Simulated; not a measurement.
## AgI (rocksalt): gap against strain (biaxial in x and y, z held)

Rocksalt AgI, relaxed with r2SCAN, then strained (biaxial in x and y, z held; changes of length per length, axes as in the cell below) with the atoms relaxed again within the symmetry that is left. It is cubic, Fm-3m (No. 225); a = 6.125 Å in the conventional setting, 28.72 Å³ an atom. Around Ag lie 6 I at 3.06 Å; around I lie 6 Ag at 3.06 Å. These are computed values for a spin-unpolarised cell that may be hypothetical; none is a measurement.

```yaml
crystal:
  lattice:
    - [0.00000, 3.06255, 3.06255]
    - [3.06255, 0.00000, 3.06255]
    - [3.06255, 3.06255, 0.00000]
  atoms:
    - { symbol: Ag, position: [0.00000, 0.00000, 0.00000] }
    - { symbol: I, position: [0.50000, 0.50000, 0.50000] }
```

Gaps are the least over each mesh (PBE 8×8×8, r2SCAN 8×8×8 when unstrained) and the special points, which keep their unstrained names; stress is the change from the unstrained cell, compression positive.

```tsv
strain (%)	gap, PBE (eV)	gap, r2SCAN (eV)	edges, r2SCAN	in-plane stress, r2SCAN (GPa)	energy rise, r2SCAN (meV/atom)
-3.45	0.330	0.818	L → X	+4.02	22.3
-3.16	0.362	0.852	L → X	+3.59	18.4
-2.28	0.456	0.953	L → X	+2.40	9.2
0.0	0.680	1.193	L → X	0.00	0.0
```

Spin-orbit coupling is left out, which matters wherever the heavy atoms make up the band edges.

Wall time of the runs with 2 atoms in the input: PBE single point (4 runs), 2 to 3.7 s each; r2SCAN single point (4 runs), 4.3 to 6.9 s each. They ran on 2 to 4 threads of Arm Neoverse N1 (where recorded). This isn't a like-for-like benchmark. Some hosts were shared, and the program was a development build.
